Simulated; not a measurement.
Two free-standing sheets computed with a plane-wave code: PdS2 (1T monolayer, relaxed with r2SCAN, a = 3.513 Å); ZnBr2 (2H monolayer, relaxed with r2SCAN, a = 3.652 Å). These are one-electron levels of isolated sheets against the vacuum level; interface dipoles and quasiparticle corrections are left out. All cells are spin-unpolarised, without nuclear motion, and some may be hypothetical.

```json
{"level": "PBE", "PdS2 valence top (eV)": "-6.29", "PdS2 conduction bottom (eV)": "-5.06", "ZnBr2 valence top (eV)": "-6.73", "ZnBr2 conduction bottom (eV)": "-4.05"}
{"level": "r2SCAN", "PdS2 valence top (eV)": "-6.58", "PdS2 conduction bottom (eV)": "-5.20", "ZnBr2 valence top (eV)": "-7.11", "ZnBr2 conduction bottom (eV)": "-3.84"}
{"level": "HSE06", "PdS2 valence top (eV)": "-6.80", "PdS2 conduction bottom (eV)": "-5.01", "ZnBr2 valence top (eV)": "-7.52", "ZnBr2 conduction bottom (eV)": "-3.67"}
{"level": "PBE0", "PdS2 valence top (eV)": "-7.15", "PdS2 conduction bottom (eV)": "-4.72", "ZnBr2 valence top (eV)": "-7.89", "ZnBr2 conduction bottom (eV)": "-3.35"}
```

**Question.** Work out the band offsets of the pair with HSE06.

**Answer.** Valence offset: -6.80 − (-7.52) = 0.72 eV, with PdS2 on top. Conduction offset: |-5.01 − (-3.67)| = 1.34 eV, with PdS2 lower.

**Question.** Which type of alignment is that, and where do carriers collect?

**Answer.** Type I: both edges of PdS2 lie inside the gap of ZnBr2, so electrons and holes collect in PdS2. All levels in the table give this type.

**Question.** What is the lattice mismatch?

**Answer.** (3.652 − 3.513)/3.513 = +4.0 %, so a stack forms a moiré pattern or strains both layers.

**Question.** Do the edges of PdS2 straddle the water redox levels at pH 0, −4.44 and −5.67 eV?

**Answer.** The conduction bottom, -5.01 eV, lies 0.57 eV below H⁺/H₂, and the valence top, -6.80 eV, 1.13 eV below O₂/H₂O: no.

Spin-orbit coupling is left out.

Where an edge lies off the special points, it is a point of the mesh or the k point where a search put PBE's edge or least direct gap, reused for the other functionals, whose own edges may lie a little apart; PBE's own value is read along its path and can be a few hundredths of an eV high.

The meshes of the hybrids are coarse, so their gaps aren't converged to the digits shown.

For some runs the program warns that the potential is rough where the density is thin, which bears on the empty states there.

Run times: 12 timed runs behind this (inputs of 3 atoms) took 4.6 s to 2.4 min of wall time each (median 42 s), on 2 to 4 threads of AMD EPYC 7R13 (Zen 3) or Arm Neoverse N1, plus one NVIDIA H100 GPU for 4 of the runs. For example: PBE band structure (2 runs), 4.6 to 10 s each on 2 to 4 threads; PBE relaxation (2 runs), 25 to 50 s each on 2 to 4 threads, plus one NVIDIA H100 GPU for one of the runs; r2SCAN relaxation (2 runs), 34 to 58 s each on 2 to 4 threads, plus one NVIDIA H100 GPU for one of the runs; HSE06 single point (2 runs), 50 s to 2.4 min each on 2 to 4 threads, plus one NVIDIA H100 GPU for one of the runs. Each time covers all that its run computed. The hosts were shared, and the program was a development build.
